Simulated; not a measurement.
**Structures of Y3Cu: which is lowest?**

Plane-wave DFT with scalar-relativistic PAW potentials, cutoff 420 eV, Γ-centred meshes chosen by cell and gap, Gaussian smearing with energies taken to zero width. Every cell was relaxed (cell and atoms) in a run of its own, within the symmetry of its start. Functional: PBE.

Relaxed structures (starts from databases or built by putting these elements on another compound's sites):
A. I4/mmm, 4 atoms in the computed cell, a = 4.540 Å, c = 10.261 Å; sites (symmetry × multiplicity) Y -4m2 × 4 + 4/mmm × 2, Cu 4/mmm × 2; start: built
B. P6/mmm, 4 atoms in the computed cell, a = 5.333 Å, c = 4.992 Å; sites (symmetry × multiplicity) Y -6m2 × 2 + 6/mmm × 1, Cu 6/mmm × 1; start: built
C. Pm-3n, 8 atoms in the computed cell, a = 5.974 Å; sites (symmetry × multiplicity) Y -4m.2 × 6, Cu m-3. × 2; start: built

Task: Rank them by energy. Could pressure change the order?

Result:
| structure | group | E − E(lowest) (meV/atom) | V (Å³/atom) | gap on mesh (eV) |
| --- | --- | --- | --- | --- |
| C | Pm-3n | 0.0 | 26.66 | 0.00 |
| A | I4/mmm | 7.8 | 26.44 | 0.00 |
| B | P6/mmm | 154 | 30.74 | 0.00 |

C is lowest, 8 meV/atom under A. The two lowest differ in volume by under 3 %, too little for a first-order estimate of what pressure does to that pair (other pairs aren't weighed here); with rigid cells even 3 % in favour of the higher one would need about 2 GPa. Other structures may lie lower than all of these, and vibrations aren't counted.

Run times: 3 timed runs behind this (PBE cell relaxation; inputs of 4 to 8 atoms) needed 51 s to 4.1 min of wall time each, on one thread of Arm Neoverse V1 or Intel Xeon at 2.6 GHz (Ice Lake). Launch command: `dft run input.yaml --threads 1 --pin off --max-ram 2560MiB --backend cpu --events-out ev --progress --plain --runs-dir out`. The hosts were shared with other jobs. The program was a development build.
